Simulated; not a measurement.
Method: DFT PBE, scalar-relativistic, plane waves, PAW. All cells share a 420 eV cutoff and Γ-centred k meshes spaced about 0.3 Å⁻¹ or finer (0.25 for metals, 2π included). No spin polarisation.

Temperature and zero-point effects are left out.

Two relaxed structures of MgBeS3:

A.

```cif
data_structure
_symmetry_space_group_name_H-M 'P-3m1'
_symmetry_Int_Tables_number 164
_cell_length_a 3.7608
_cell_length_b 3.7608
_cell_length_c 14.9252
_cell_angle_alpha 90.000
_cell_angle_beta 90.000
_cell_angle_gamma 120.000
_cell_volume 182.81
loop_
_atom_site_label
_atom_site_type_symbol
_atom_site_symmetry_multiplicity
_atom_site_Wyckoff_symbol
_atom_site_fract_x
_atom_site_fract_y
_atom_site_fract_z
_atom_site_occupancy
Mg1 Mg 2 d 0.33333 0.66667 0.84370 1
Be1 Be 2 d 0.33333 0.66667 0.37844 1
S1 S 2 c 0.00000 0.00000 0.06977 1
S2 S 2 d 0.33333 0.66667 0.24884 1
S3 S 2 c 0.00000 0.00000 0.42592 1
```

B.

```cif
data_structure
_symmetry_space_group_name_H-M 'Cm'
_symmetry_Int_Tables_number 8
_cell_length_a 8.6083
_cell_length_b 3.6693
_cell_length_c 6.8103
_cell_angle_alpha 90.000
_cell_angle_beta 120.260
_cell_angle_gamma 90.000
_cell_volume 185.80
loop_
_atom_site_label
_atom_site_type_symbol
_atom_site_symmetry_multiplicity
_atom_site_Wyckoff_symbol
_atom_site_fract_x
_atom_site_fract_y
_atom_site_fract_z
_atom_site_occupancy
Mg1 Mg 2 a 0.10100 0.50000 0.56881 1
Be1 Be 2 a 0.62028 0.50000 0.00244 1
S1 S 2 a 0.93312 0.00000 0.66124 1
S2 S 2 a 0.03951 0.00000 0.24875 1
S3 S 2 a 0.75973 0.00000 0.02877 1
```

Question: Which would you expect to be lower, and how large is the difference?

Answer: B is lower, by 24 meV/atom. A has space group P-3m1 (No. 164), 18.3 Å³/atom and a gap of 0.14 eV on its mesh; B has space group Cm (No. 8), 18.6 Å³/atom and a gap of 1.28 eV. Counting S atoms around Be and Mg (those within 1.25 times the shortest such distance or 1.15 times the sum of covalent radii, 1.27 where that leaves under three; a plus sign parts nearer from farther groups), A has Mg 6, Be 1+3 and B has Mg 6, Be 4. A and B both hold S–S pairs. In A, Mg has 6 S at 2.53–2.57 Å; around Be lie 1 S at 1.93 Å and 3 S at 2.28 Å; S on its first site is surrounded by 1 S at 2.08 Å and 3 Mg at 2.53 Å; 2 more sites not described. In B, around Mg lie 6 S at 2.60–2.71 Å; Be is surrounded by 4 S at 2.05–2.15 Å; S on its first site is surrounded by 1 Be at 2.05 Å and 3 Mg at 2.60 Å; 2 more sites not described. Both come from trial cells of a structure search, whose lowest cell (P3m1, 18.1 Å³/atom) lies 15 meV/atom below the lower of the two.

Kohn–Sham gaps at this level usually fall short of measured ones. Small gaps are read on the mesh alone, and bands can cross between its points. With atoms moved at random, A and B came back. Some types were kept out of the candidates beforehand, so the set may lack a known form.

Time and hardware: 3 of the runs behind this (PBE cell relaxation; inputs of 5 to 10 atoms) needed 38 s to 2.2 min of wall time each, on one thread of Intel Xeon Platinum 8488C (Sapphire Rapids). Launch command: `dft run input.yaml --threads 1 --pin off --max-ram 2560MiB --backend cpu --events-out ev --progress --plain --runs-dir out`. The hosts were shared, and the program was a development build.
